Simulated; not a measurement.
This script for a ranking of structure types by relaxed energy of B2W on several prototypes with the Python package of the program (0.2.0) holds a mistake.

Script `prototypes.py`:
```python
import warnings

import dft as az
import numpy as np
import spglib

ECUT = 550
OCCUPATIONS = "cold"
SIGMA = 0.05


def alb2(first, second, a):
    return (
        az.Lattice.from_parameters(a, a, 1.1 * a, alpha=90, beta=90, gamma=120)
        .space_group(191)
        .atom(first, (0, 0, 0))
        .atom(second, (1 / 3, 2 / 3, 0.5))
    )


def rutile(first, second, a):
    return (
        az.Lattice.from_parameters(a, a, 0.65 * a, alpha=90, beta=90, gamma=90)
        .space_group(136)
        .atom(first, (0, 0, 0))
        .atom(second, (0.305, 0.305, 0))
    )


def fluorite(a_site, b_site, a):
    return (
        az.Lattice.fcc(a)
        .space_group(225)
        .atom(a_site, (0, 0, 0))
        .atom(b_site, (0.25, 0.25, 0.25))
        .primitive()
    )


def ground_state(name, crystal):
    calc = (
        crystal.calculation()
        .functional(az.Functional.PBESOL)
        .basis(ECUT)
        .kmesh(spacing=0.14)
        .occupations(OCCUPATIONS, width=SIGMA)
        .stress()
        .band_table()
    )
    calc = calc.relax(force_tolerance=0.03, max_steps=30, cell=True)
    return calc.run(threads=1, backend="cpu")

def relaxed_twice(name, crystal):
    # the second pass draws mesh and plane waves anew for the relaxed cell
    first = ground_state(name, crystal)
    again = az.Crystal(lattice=az.Lattice.of(first.lattice.cell_ang))
    for site in first.report["lattice"]["sites"]:
        again = again.atom(site["symbol"], site["position_frac"])
    return ground_state(name, again)


def volume_per_atom(outcome):
    return abs(np.linalg.det(outcome.lattice.cell_ang)) / len(outcome.lattice.sites)


def pressure_gpa(outcome):
    return float(np.trace(outcome.report["stress_gpa"]) / 3)


def space_group(outcome):
    sites = outcome.report["lattice"]["sites"]
    kinds = sorted({site["symbol"] for site in sites})
    cell = (outcome.lattice.cell_ang, [site["position_frac"] for site in sites], [kinds.index(site["symbol"]) for site in sites])
    return spglib.get_spacegroup(cell, symprec=0.01)


def main() -> None:
    warnings.simplefilter("ignore", az.DeckWarning)

    phases = {}
    phases["AlB2"] = alb2("W", "B", 2.94)
    phases["rutile"] = rutile("W", "B", 4.38)
    phases["fluorite"] = fluorite("W", "B", 4.66)

    done = {}
    for name, crystal in phases.items():
        try:
            done[name] = relaxed_twice(name, crystal)
        except az.NonConvergedError as error:
            print(name, "did not converge:", str(error)[:120])

    energy = {name: o.report["energy_sigma0_ev"] / len(o.lattice.sites) for name, o in done.items()}
    lowest = min(energy.values())
    rows = [(name, len(o.lattice.sites), 1000 * (energy[name] - lowest), volume_per_atom(o), pressure_gpa(o), space_group(o)) for name, o in done.items()]
    rows.sort(key=lambda row: row[2])
    print("     phase       atoms  dE (meV/atom)  V (A^3/atom)     P (GPa)  space group")
    for row in rows:
        print(f"{str(row[0]):>10}  {row[1]:10d}  {row[2]:13.1f}  {row[3]:12.3f}  {row[4]:10.2f}  {str(row[5]):>11}")
    print("lowest in energy:", rows[0][0])


if __name__ == "__main__":
    main()
```

```console
$ python prototypes.py
Traceback (most recent call last):
  File "prototypes.py", line 103, in <module>
    main()
    ~~~~^^
  File "prototypes.py", line 88, in main
    done[name] = relaxed_twice(name, crystal)
                 ~~~~~~~~~~~~~^^^^^^^^^^^^^^^
  File "prototypes.py", line 55, in relaxed_twice
    first = ground_state(name, crystal)
  File "prototypes.py", line 45, in ground_state
    .kmesh(spacing=0.14)
     ^^^^^
AttributeError: 'Calculation' object has no attribute 'kmesh'
```

Why does it end like this?

The fault: the chain has no step of that name. The change:

```diff
--- before
+++ after
@@ -7,2 +7,3 @@
 ECUT = 550
+K_SPACING = 0.14
 OCCUPATIONS = "cold"
@@ -44,3 +45,3 @@
         .basis(ECUT)
-        .kmesh(spacing=0.14)
+        .kpoints(spacing=K_SPACING)
         .occupations(OCCUPATIONS, width=SIGMA)
```

The mended script runs so:

```console
$ python prototypes.py
     phase       atoms  dE (meV/atom)  V (A^3/atom)     P (GPa)  space group
      AlB2           3            0.0         8.672        0.00  P6/mmm (191)
  fluorite           3         1172.7        11.140       -0.01  Fm-3m (225)
    rutile           6         1594.0        13.905       -0.00  P4_2/mnm (136)
lowest in energy: AlB2
```

What to keep in mind:
- Pressure is positive in compression.
- Spin-orbit coupling, which matters for elements this heavy, is left out.
- The cells are built on prototypes, so most aren't the phase found in nature. Rows bear the name of their start, and a relaxation keeps or raises the symmetry. Differences under 10 to 15 meV an atom lie within the error of mesh and functional.
- The whole script took 12 min on 1 thread of Arm Neoverse V1, on a shared host, peak memory 0.82 GiB.
